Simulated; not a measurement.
# Is this ZnH2O2 structure stable?

The structure comes from a generated guess, relaxed at this level; another structure or a mixture of phases may lie lower.

Computed with DFT PBE, scalar-relativistic, plane waves, PAW. Plane waves to 420 eV, a 12×12×1 mesh through Γ for the 5-atom cell and 0.02 eV Gaussian smearing; no spin polarisation.

Only a and b repeat, and vacuum parts the sheet from its images along c.

```yaml
crystal:
  periodic: [true, true, false]
  lattice:
    - [3.23733, 0.00000, 0.00000]
    - [-1.61867, 2.80361, 0.00000]
    - [0.00000, 0.00000, 31.89854]
  atoms:
    - { symbol: Zn, position: [0.00000, 0.00000, 0.29782] }
    - { symbol: H, position: [0.66667, 0.33333, 0.23527] }
    - { symbol: H, position: [0.33333, 0.66667, 0.36037] }
    - { symbol: O, position: [0.33333, 0.66667, 0.33005] }
    - { symbol: O, position: [0.66667, 0.33333, 0.26559] }
```

The zero of energy is the elements' standard structures at the same level (H₂, O₂ as molecules); no fitted shifts are applied.

Question: These tests were run: energy against the elements; phonons at Γ. What do they show?

Answer:

| test | result |
| --- | --- |
| energy against the elements | −1.102 eV/atom |
| phonons at Γ | lowest optical mode 210 cm⁻¹ |

It fails none of these tests. Whether a mixture of other phases lies lower isn't tested here. Phonons away from Γ weren't computed.

With hydrogen, zero-point motion can shift formation energies by some tens of meV/atom. The run for the phonons used a 12×12×1 k mesh.

Wall-clock times, where recorded: PBE single point (5 atoms), 3.9 s; PBE cell relaxation (2 runs, 5 atoms), 16 to 48 s each; PBE phonon run, 3.8 min. They ran on one thread of Intel Xeon Platinum 8259CL (Skylake/Cascade Lake). Launch command: `dft run input.yaml --threads 1 --pin off --max-ram 2048MiB --backend cpu --events-out ev --progress --plain --runs-dir out`. Each time covers all that its run computed. The hosts were shared, and the program was a development build.
